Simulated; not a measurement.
**What a trial cell of Zn₂Sb₃O₂ relaxes into**

Method: DFT PBE, scalar-relativistic, plane waves, PAW. Cutoff 420 eV, Gaussian smearing, Γ-centred meshes. Cell and atoms relax first on a coarse mesh, the cell is then made exact in the group found at 0.06 to 0.08 Å, and last on a converged mesh; the steps can't lower the symmetry of their start. No spin polarisation.

This trial cell of Zn₂Sb₃O₂ was written down by chemical analogy (P4mm, No. 99). Its size is a guess.

```
Zn Sb O
1.0
     3.15000    0.00000    0.00000
     0.00000    3.15000    0.00000
     0.00000    0.00000   13.20000
Zn Sb O
2 3 2
Cartesian
  0.0000 0.0000 0.0000
  1.5750 1.5750 2.1516
  1.5750 1.5750 10.7844
  1.5750 1.5750 4.7916
  1.5750 1.5750 7.7880
  0.0000 0.0000 2.1516
  1.5750 1.5750 0.0000
```

Energies over the elements count from the elements' standard structures at the same level (O₂ as a molecule), with no fitted energy shifts.

Q: Where does the relaxation end?

A: The symmetry stays P4mm (No. 99). The volume per atom grows by 2.3 %, from 18.7 to 19.1 Å³. The shortest distance goes from 2.15 Å (Zn–O) to 2.11 Å (Zn–O). The ratio c/a of the conventional cell changes by a factor of 1.16. Conventional cell: a = 3.024 Å, c = 14.656 Å. Zn on its first site is surrounded by 5 O at 2.11–2.14 Å; Zn on its second site is surrounded by 5 O at 2.14–2.24 Å, 8 Zn at 3.02–3.03 Å and 1 Sb at 3.19 Å; Sb on its first site has 5 Sb at 3.02–3.03 Å and 1 O at 3.16 Å; Sb on its second site is surrounded by 5 Sb at 3.02–3.04 Å and 1 Zn at 3.19 Å; around O on its first site lie 5 Zn at 2.11–2.14 Å; 2 more sites not described.

```cif
data_structure
_symmetry_space_group_name_H-M 'P4mm'
_symmetry_Int_Tables_number 99
_cell_length_a 3.0238
_cell_length_b 3.0238
_cell_length_c 14.6557
_cell_angle_alpha 90.000
_cell_angle_beta 90.000
_cell_angle_gamma 90.000
_cell_volume 134.00
loop_
_atom_site_label
_atom_site_type_symbol
_atom_site_symmetry_multiplicity
_atom_site_Wyckoff_symbol
_atom_site_fract_x
_atom_site_fract_y
_atom_site_fract_z
_atom_site_occupancy
Zn1 Zn 1 a 0.00000 0.00000 0.01402 1
Zn2 Zn 1 b 0.50000 0.50000 0.16029 1
Sb1 Sb 1 b 0.50000 0.50000 0.79227 1
Sb2 Sb 1 b 0.50000 0.50000 0.37814 1
Sb3 Sb 1 b 0.50000 0.50000 0.58568 1
O1 O 1 a 0.00000 0.00000 0.15793 1
O2 O 1 b 0.50000 0.50000 0.00766 1
```

Q: How does it come out in energy, and is it a metal?

A: The energy over the elements is −0.58 eV/atom and the gap on the 10×10×2 mesh of the 7-atom cell is 0 eV (a metal).

The last run used Gaussian smearing of 0.10 eV. No dispersion correction is applied, so the spacing and binding between layers, chains or molecules are poorly described. Spin–orbit coupling, which can matter for Sb, is left out. An odd number of electrons in the primitive cell allows no gap without spin; a larger cell or a magnetic state could open one. A structure relaxed within its symmetry needn't be a true minimum. Another cell of the same search, in P3m1, lies 74 meV/atom lower, so this cell isn't the stable form at this level.

Cost: 3 of the runs behind this (PBE cell relaxation; inputs of 7 atoms) needed 92 s to 12 min of wall time each, on one thread of Arm Neoverse V2. Launch command: `dft run input.yaml --threads 1 --pin off --max-ram 2560MiB --backend cpu --events-out ev --progress --plain --runs-dir out`. The hosts were shared, so the times are rough. The program was a development build.
